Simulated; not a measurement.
**Charge transition levels of Mg started on a Si site in β-Si3N4 (first site at 0.232, 0.406, 0.417 in fractions of the cell)**

Supercell of 42 atoms (a = 7.625 Å, b = 7.625 Å, c = 8.731 Å, α = 90.00°, β = 90.00°, γ = 120.00°), the single k point (¼, ¼, ¼) without its symmetry partners, the program with PAW and plane waves, without spin–orbit coupling. Each charge state was relaxed with PBEsol; other functionals are single points on PBEsol atoms; where several starts ran, each row takes the lowest. The valence top and gap of the host come from its small cell on a dense mesh, with the band extrema sought between the mesh points, lined up by the mean potential. Energies hold the monopole and alignment terms (assumed dielectric constant 8) and put the Fermi level at the host's valence top.

PBEsol (host gap 4.19 eV):

```tsv
charge	energy less that of q = +1 (eV)	moment (μB)	nearest atoms to the placed atom or the middle of the vacant sites (Å)
+1*	0.000	1.0	N 1.92, N 1.93, N 1.95, N 1.95
0*	-0.562	2.0	N 1.92, N 1.92, N 1.95, N 1.96
−1*	-0.392	1.0	N 1.92, N 1.92, N 1.94, N 1.94
−2	0.395	0 (no spin)	N 1.92, N 1.92, N 1.93, N 1.94
```

(1) Where do the PBEsol transition levels lie? A level (q/q′) is [E(q′) − E(q)]/(q − q′).

HSE06 (host gap 5.76 eV):

| charge | energy less that of q = −1 (eV) | moment (μB) | nearest atoms to the placed atom or the middle of the vacant sites (Å) |
| --- | --- | --- | --- |
| −1 | 0.000 | 1.0 | N 1.92, N 1.92, N 1.94, N 1.94 |
| −2 | 1.288 | 0 (no spin) | N 1.92, N 1.92, N 1.93, N 1.94 |

(2) Where do the HSE06 transition levels lie? A level (q/q′) is [E(q′) − E(q)]/(q − q′).

(3) By HSE06 the formation energies against the elements at the valence top are 6.65 eV (q = −1), 7.93 eV (q = −2). Which of these states is stable with the Fermi level 4.32 eV above the valence top?

* the charge sits partly or wholly in a band of the host, so this cell can't place a level with this state, and a match or miss with it says little.

A level within a few tenths of an eV of an edge may be shallow, or near the edge only because that functional's gap is too small. A cell of this size at one k point can't place a shallow carrier.

Semilocal functionals tend to spread a hole or an electron that a hybrid traps, and a hybrid on PBEsol atoms lacks the distortion that traps it.

The alignment term reaches 0.33 eV here, and the levels are uncertain by a good part of that.

By PBEsol the host's top filled band at this k point lies 0.42 eV below the valence top and its lowest empty band 0.52 eV above the conduction edge. A charge in those bands shifts the levels by as much, and the point-charge term doesn't apply to it.

A level outside the gap means that one of its two charge states isn't stable for a Fermi level in the gap, in this cell.

Results:

(1) Among the charges computed, from the valence top: (+1/0) at -0.56 eV (with a starred state), below the gap; (0/−1) at 0.17 eV (with a starred state); (−1/−2) at 0.79 eV (with a starred state).

(2) Among the charges computed, from the valence top: (−1/−2) at 1.29 eV.

(3) E(q) + q·E_F gives 2.33 eV (q = −1), -0.71 eV (q = −2), so q = −2 (charges beyond the list could lie lower).

Wall times, where recorded: PBEsol single point (5 runs, 2 to 42 atoms), 1.7 to 6.9 s each on 7 to 8 threads, plus one NVIDIA GB300 GPU for 2 of the runs; PBEsol relaxation (4 runs, 42 atoms), 4.4 to 43 s each on one NVIDIA GB200 or H100 GPU, with 2 to 8 threads; HSE06 single point (6 runs, 2 to 42 atoms), 6.1 s to 2 min each on 2 to 8 threads, plus one NVIDIA GB300 or H100 GPU for 3 of the runs. They ran on 2 to 8 threads of AMD EPYC 7R13 or Arm Neoverse V2 (where recorded), plus one NVIDIA GB200 or GB300 or H100 GPU for 9 of the runs. Launch command of the longest: `dft run in.yaml --threads 2 --pin off --max-ram 20900MiB --runs-dir r --events-out ev --progress --plain --backend cuda --devices 0, --max-vram 18GiB`. Each time covers all that its run computed. Some machines were shared, and the program was a development build.
